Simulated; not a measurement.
Theory: DFT PBE, scalar-relativistic, plane waves, PAW. Cutoff 420 eV, Γ-centred meshes of about 0.25 Å⁻¹ or finer for metals and 0.3 Å⁻¹ for insulators (2π included), Gaussian smearing. No spin polarisation.

These relaxed cells of BeCd2Te3 all derive from the zinc-blende structure, more or less distorted, and differ in how Be and Cd are arranged on its sites.

Cell 1.

```
Be Cd Te
1.0
    -2.19711    2.19711    9.71426
     2.19711   -2.19711    9.71426
     2.19711    2.19711   -9.71426
Be Cd Te
1 2 3
Direct
  0.00000 0.00000 0.00000
  0.65846 0.65846 0.00000
  0.34154 0.34154 0.00000
  0.75000 0.25000 0.50000
  0.43419 0.93419 0.50000
  0.06581 0.56581 0.50000
```

Cell 2.

```
Be Cd Te
1.0
     4.44419    0.00000    0.00000
    -2.22210    3.84878    0.00000
     0.00000    0.00000   11.06953
Be Cd Te
1 2 3
Cartesian
  0.0000 0.0000 0.0217
  0.0000 2.5659 3.5902
  2.2221 1.2829 7.5647
  0.0000 0.0000 2.4490
  2.2221 1.2829 10.4038
  0.0000 2.5659 6.4118
```

Cell 3.

```
Be Cd Te
1.0
     3.83268   -6.71634    0.00000
     3.83268    6.71634    0.00000
    -2.41669    0.00000    7.21604
Be Cd Te
2 4 6
Direct
  0.92185 0.07376 0.99604
  0.07376 0.92185 0.49604
  0.58283 0.41054 0.99922
  0.24470 0.76001 0.99972
  0.41054 0.58283 0.49922
  0.76001 0.24470 0.49972
  0.17001 0.03849 0.84537
  0.88598 0.34274 0.89228
  0.57503 0.74405 0.89238
  0.74405 0.57503 0.39237
  0.03849 0.17001 0.34537
  0.34274 0.88598 0.39228
```

Cell 4.

```
Be Cd Te
1.0
    -2.20049    6.64689    3.18977
     2.20049   -6.64689    3.18977
     2.20049    6.64689   -3.18977
Be Cd Te
1 2 3
Cartesian
  0.0000 0.0000 0.0249
  0.0000 8.7785 0.0141
  0.0000 4.5153 0.0141
  2.2005 4.6308 -1.7788
  0.0000 2.0161 1.4109
  0.0000 6.6469 1.9096
```

Question: Rank the orderings by energy per atom.

Answer: Cell 3 (Cc) is lowest; cell 4 (Imm2) lies 8 meV/atom higher, cell 1 (I-4m2) lies 33 meV/atom higher and cell 2 (P3m1) lies 61 meV/atom higher. Cell 3, 31.0 Å³/atom, gap 1.27 eV on its mesh: around Be lie 4 Te at 2.46–2.52 Å; around Cd on its first site lie 4 Te at 2.85–2.87 Å; around Cd on its second site lie 4 Te at 2.84–2.86 Å; around Te on its first site lie 2 Be at 2.49–2.52 Å and 2 Cd at 2.86–2.87 Å; 2 more sites not described. Cell 4, 31.1 Å³/atom, gap 1.13 eV on its mesh: Be is surrounded by 4 Te at 2.45–2.56 Å; Cd is surrounded by 4 Te at 2.84–2.86 Å; Te on a site of symmetry m is surrounded by 1 Be at 2.45 Å and 3 Cd at 2.84–2.86 Å; Te on a site of symmetry mm2 has 2 Be at 2.56 Å and 2 Cd at 2.85 Å. Cell 1, 31.3 Å³/atom, gap 1.10 eV on its mesh: Be has 4 Te at 2.54 Å; around Cd lie 4 Te at 2.83–2.84 Å; around Te on a site of symmetry -4m2 lie 4 Cd at 2.83 Å; Te on a site of symmetry 2mm has 2 Be at 2.54 Å and 2 Cd at 2.84 Å. Cell 2, 31.6 Å³/atom, gap 1.03 eV on its mesh: Be has 1 Te at 2.43 Å and 3 Te at 2.66 Å; Cd on its first site has 4 Te at 2.81–2.82 Å; Cd on its second site is surrounded by 4 Te at 2.81–2.84 Å; around Te on its first site lie 1 Be at 2.43 Å and 3 Cd at 2.81 Å; 2 more sites not described. Another cell of the search lies lower still, by 6 meV/atom.

Spin–orbit coupling, which can matter for Te, is left out. Kohn–Sham gaps at this level usually fall short of measured ones. The missing spin–orbit coupling can work the other way here. With atoms moved at random, cell 3 and cell 4 came back. Cell 1 and cell 2 had no clear such test and can be saddle points. Other orderings may lie lower. Some types were kept out of the candidates beforehand, so the set may lack a known form.

Time and hardware: 5 of the runs behind this (PBE cell relaxation; inputs of 6 to 12 atoms) needed 44 s to 4.1 min of wall time each (median 3.2 min), on one thread of Intel Xeon 6975P-C (Granite Rapids). Launch command: `dft run input.yaml --threads 1 --pin off --max-ram 2560MiB --backend cpu --events-out ev --progress --plain --runs-dir out`. The hosts were shared, so the times are rough. The program was a development build.
